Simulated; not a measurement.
Guessed and relaxed cells of Al₃N₂

The guess for Al₃N₂ was made by a generator: random cell by space group and Wyckoff sites (P6/mmm, No. 191). The dimensions are guesses.

start.cif

```cif
data_structure
_symmetry_space_group_name_H-M 'P6/mmm'
_symmetry_Int_Tables_number 191
_cell_length_a 3.9694
_cell_length_b 3.9694
_cell_length_c 5.5155
_cell_angle_alpha 90.000
_cell_angle_beta 90.000
_cell_angle_gamma 120.000
_cell_volume 75.26
loop_
_atom_site_label
_atom_site_type_symbol
_atom_site_symmetry_multiplicity
_atom_site_Wyckoff_symbol
_atom_site_fract_x
_atom_site_fract_y
_atom_site_fract_z
_atom_site_occupancy
Al1 Al 2 e 0.00000 0.00000 0.66385 1
Al2 Al 1 a 0.00000 0.00000 0.00000 1
N1 N 2 d 0.33333 0.66667 0.50000 1
```

These are results of DFT PBE, scalar-relativistic, plane waves, PAW, not measurements. Cutoff 420 eV, Gaussian smearing, Γ-centred meshes. Cell and atoms relax first on a coarse mesh and then on a finer one. In between, the cell is made exact in the group found at 0.06 Å. In metals the finer mesh still leaves noise of several meV/atom or more. The steps can't lower the symmetry of their start. No spin polarisation in the relaxation; trial moments died out in a coarse test.

end.cif

```cif
data_structure
_symmetry_space_group_name_H-M 'P6/mmm'
_symmetry_Int_Tables_number 191
_cell_length_a 3.4318
_cell_length_b 3.4318
_cell_length_c 7.4096
_cell_angle_alpha 90.000
_cell_angle_beta 90.000
_cell_angle_gamma 120.000
_cell_volume 75.57
loop_
_atom_site_label
_atom_site_type_symbol
_atom_site_symmetry_multiplicity
_atom_site_Wyckoff_symbol
_atom_site_fract_x
_atom_site_fract_y
_atom_site_fract_z
_atom_site_occupancy
Al1 Al 2 e 0.00000 0.00000 0.66181 1
Al2 Al 1 a 0.00000 0.00000 0.00000 1
N1 N 2 d 0.33333 0.66667 0.50000 1
```

The symmetry stays P6/mmm (No. 191). The volume per atom stays near 15.1 Å³. The shortest distance goes from 1.81 Å (Al–Al) to 1.98 Å (N–N). The ratio c/a of the conventional cell changes by a factor of 1.55. The energy falls by about 2.4 eV/atom (the start's value is from the coarse mesh).

```
Volume per atom                            : 15.11 Å³
Density                                    : 2.39 g/cm³
Energy over the elements                   : +1.12 eV/atom
Gap on the 12×12×6 mesh of the 5-atom cell : 0 eV (a metal)
```

Energies over the elements count from the elements' standard structures at the same level (N₂ as a molecule), with no fitted energy shifts. The separate elements lie lower, so it is unstable against them.

The last run used Gaussian smearing of 0.10 eV. An odd number of electrons in the primitive cell allows no gap without spin; a larger cell or a magnetic state could open one. Symmetry constrained the relaxation, so the result can be a saddle point. In all, the 3 runs took 54 s on 1 thread of Arm Neoverse V1, on a shared host. Another cell of Al3N2 relaxed alike, in P2_1/m, lies 1.83 eV/atom lower, so this cell isn't the stable form at this level.
